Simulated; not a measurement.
Computed with DFT PBE, scalar-relativistic, plane waves, PAW. Settings: cutoff 420 eV, Γ-centred meshes spaced at most about 0.3 Å⁻¹, and about 0.25 Å⁻¹ or finer for metals (2π included), Gaussian smearing. No spin polarisation.

All energies are static (0 K, no zero-point motion).

Question: Order these relaxed structures of Ca2Al3O3 by energy, lowest first, with the energy over the lowest of them.
A.

Space group P4/nmm:1 (No. 129). a = 3.743 Å, b = 3.743 Å, c = 17.138 Å, α = 90.00°, β = 90.00°, γ = 90.00°
| atom | site | symmetry | x | y | z |
| --- | --- | --- | --- | --- | --- |
| Ca | 2c | 4mm | 0.5000 | 0.0000 | 0.5728 |
| Ca | 2c | 4mm | 0.0000 | 0.5000 | 0.2305 |
| Al | 2a | -4m2 | 0.0000 | 0.0000 | 0.0000 |
| Al | 2c | 4mm | 0.0000 | 0.5000 | 0.8859 |
| Al | 2c | 4mm | 0.5000 | 0.0000 | 0.3353 |
| O | 2c | 4mm | 0.5000 | 0.0000 | 0.4410 |
| O | 4f | 2mm. | 0.5000 | 0.5000 | 0.3167 |

B.

Space group P1 (No. 1). a = 5.078 Å, b = 5.813 Å, c = 6.170 Å, α = 64.28°, β = 66.00°, γ = 87.72°
| atom | site | symmetry | x | y | z |
| --- | --- | --- | --- | --- | --- |
| Ca | 1a | 1 | 0.0398 | 0.8470 | 0.2275 |
| Ca | 1a | 1 | 0.5765 | 0.3766 | 0.0653 |
| Al | 1a | 1 | 0.2692 | 0.8270 | 0.6387 |
| Al | 1a | 1 | 0.6911 | 0.0378 | 0.7423 |
| Al | 1a | 1 | 0.2249 | 0.3375 | 0.6525 |
| O | 1a | 1 | 0.8886 | 0.1001 | 0.9086 |
| O | 1a | 1 | 0.4115 | 0.2220 | 0.8640 |
| O | 1a | 1 | 0.3984 | 0.7521 | 0.9010 |

Answer: A (0 meV/atom), B (283 meV/atom). Counting O atoms around Al and Ca (those within 1.25 times the shortest such distance or 1.15 times the sum of covalent radii, 1.27 where that leaves under three; a plus sign parts nearer from farther groups; the shortest distance is added where it exceeds 1.18 times the sum of covalent radii; a slash parts the counts of unlike sites): A has Ca 4/1+8, Al 4 from 3.9 Å/5/2+8+8 from 5.4 Å; B has Ca 3, Al 1/2/3. Both come from invented guesses.

In P1 an odd number of electrons in the primitive cell allows no gap without spin; a larger cell or a magnetic state could open one. A magnetic state wasn't ruled out in cells without spin, among them P4/nmm, P1. Cells relaxed within their symmetry can be saddle points. Some types were kept out of the candidates beforehand, so the set may lack a known form.
